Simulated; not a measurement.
Input

```yaml
crystal:
  lattice:
    - [3.2352148703, 0.0, 0.0]
    - [-1.6176074351, 2.8017782643, 0.0]
    - [0.0, 0.0, 10.6963963893]
  atoms:
    - { symbol: Sn, position: [1.0, 1.0, 0.0] }
    - { symbol: Sn, position: [1.0, 1.0, 0.5] }
    - { symbol: Sn, position: [0.3333333333, 0.6666666667, 0.25] }
    - { symbol: Sn, position: [0.6666666667, 0.3333333333, 0.75] }
hamiltonian:
  xc: pbesol
  pseudopotentials:
    kind: paw
    paw:
      Sn: "pseudopotentials/Sn.paw"
basis:
  ecutwfc: 420
  fft_grid_basis: typed
kpoints:
  mp_grid: { grid: [12, 12, 4], shift: [0, 0, 0] }
magnetization:
  spin_polarized: false
scf:
  occupations: { method: fermi_dirac, width: 0.1 }
  lower_state_search: "off"
output:
  stress: true
```

Terminal output

```
Warning: the record states the generating functional pbe (its physics header spells it `PBE`), which answers neither for hamiltonian.xc's functional nor for the pbesol family's — results may be inconsistent (PPs are generated against a specific XC)
Engine: dft, x86_64-unknown-linux-gnu
Pseudopotentials: kind: paw
Pseudopotential: Sn, paw, valence charge 14, recommended cutoff 420 eV (normal) 
Functional definition: PBEsol
  exchange = pbesol_x
  correlation = pbesol_c
Crystal: 4 atoms, lattice volume = 96.956 Å³
Basis set: ecut = 420 eV, 1931 PW (Γ)
Bands: 32, of which v1, the nominal top of the filled ones, is band 28 counted from 1 (27 counted from 0)
Symmetry: 24 space group operations
Space group: P63/mmc (ITA 194), of the structure as read, at distance tolerance 4.6e-5 Å
k-points: 57 of 576
Non-local potential: Sn, projectors of the file, l = 0: 2, l = 1: 2, l = 2: 2, l = 3: 2
PAW form: soft (Blöchl's): semilocal exchange-correlation on the pseudo side does not see the compensation charge
PAW frozen core: Sn, regenerated for the run's functional, and the local potential with it (the file was generated under x = pbe(κ = 0.804, μ = 0.2195149727645171), c = pbe(β = 0.06672455060314922))
PAW one-centre angular grid: Sn, 590 points (default); XC on 64 Gauss nodes
Initial density: superposition of atomic densities (neutral atoms: chi_scale 0, normalization atom), corrected by the library's trained network
Initial wavefunctions: pseudopotential atomic-orbital guess
Functional: x = pbesol(κ = 0.804, μ = 0.12345679012345678), c = pbesol(β = 0.046)
SCF iter   1: F=—  HF=-23798.902054 eV  |F-HF|=—  |Δ(HF+E_count)|=         —  Δρ=2.78e-3  dr2=5.38e-3  ethr=1.77e-3  ⟨swp⟩=7.4  Hψ=17021  notcnv=0  defer=1
automatic band count: the SCF goes on with 36 bands, as 32 were too few: the levels above may hold too much charge
SCF iter   2: F=—  HF=-23798.896835 eV  |F-HF|=—  |Δ(HF+E_count)|=   5.22e-3  Δρ=1.71e-3  dr2=2.19e-3  ethr=9.61e-6  ⟨swp⟩=2.5  Hψ=3578  notcnv=0  defer=2
SCF iter   3: F=—  HF=-23798.896225 eV  |F-HF|=—  |Δ(HF+E_count)|=   6.10e-4  Δρ=5.97e-4  dr2=2.29e-4  ethr=3.91e-6  ⟨swp⟩=2.0  Hψ=3578  notcnv=0  defer=2
SCF iter   4: F=—  HF=-23798.896108 eV  |F-HF|=—  |Δ(HF+E_count)|=   1.17e-4  Δρ=3.21e-4  dr2=7.03e-5  ethr=4.09e-7  ⟨swp⟩=2.0  Hψ=3586  notcnv=0  defer=2
SCF iter   5: F=—  HF=-23798.896072 eV  |F-HF|=—  |Δ(HF+E_count)|=   3.58e-5  Δρ=1.35e-4  dr2=1.35e-5  ethr=1.25e-7  ⟨swp⟩=2.0  Hψ=3105  notcnv=0  defer=2
SCF iter   6: F=—  HF=-23798.896065 eV  |F-HF|=—  |Δ(HF+E_count)|=   6.86e-6  Δρ=1.82e-5  dr2=3.08e-7  ethr=2.41e-8  ⟨swp⟩=2.0  Hψ=3570  notcnv=0  defer=2
SCF iter   7: F=-23798.896065 eV  HF=-23798.896065 eV  |F-HF|=6.37e-9  |Δ(HF+E_count)|=   1.27e-7  Δρ=3.30e-6  dr2=1.74e-8  ethr=1.79e-10  ⟨swp⟩=4.6  Hψ=6328  notcnv=0
SCF 1 converged in 7 iterations: F = -23798.896065 eV  dr2 = 1.74e-8
SCF converged after 7 iterations
Free energy (F): -23798.896065 eV
Harris-Foulkes:  -23798.896065 eV  (|F-HF|=6.37e-9)
Internal energy: -23798.814302 eV  (E = F + TS)
E sigma→0 (E₀):  -23798.855184 eV
Entropy (-TS):   -0.081763 eV (-20.441 meV/atom)
Fermi energy:    12.513561 eV
--- Per-component energies (eV) ---
  E_band       = -234.691776
  E_kinetic    = 752.417891
  E_local      = -2977.693391  (includes V_loc(G=0)·N_el)
  E_nonlocal   = -123.037667
  E_hartree    = 1958.236165
  E_xc         = -1522.234804
  E_vxc        = -393.892745  (∫ρ·V_xc dr)
  E_paw        = -16254.429695  (= ΣΔE_a)
  E_vpaw       = -1408.954275  (= ΣTr[D̂ρ^β])
  E_aug_tail   = -0.000002  (compensation charges beyond the density's cutoff)
  E_ewald      = -5633.212159
  E_core_change = 1.139359  (= ΣΔE_core)
  E_smearing   = -0.081763  (= −TS)
  E_closure    = -0.000000  (closes the sum)
  Σ components = -23798.896065   (vs F -23798.896065, Δ=0.00e0)
--- Stress (GPa, compression-positive) ---
        5.940804      -0.000000       0.000000
       -0.000000       5.940804       0.000000
        0.000000       0.000000       5.432868
  P = ⅓ Tr σ = 5.7715 GPa (57.715 kbar)
```

Time and hardware: the PBEsol equation of state behind this (4 atoms in its input) took 5.3 s of wall time on 2 threads (processor not recorded). The program was a development build.
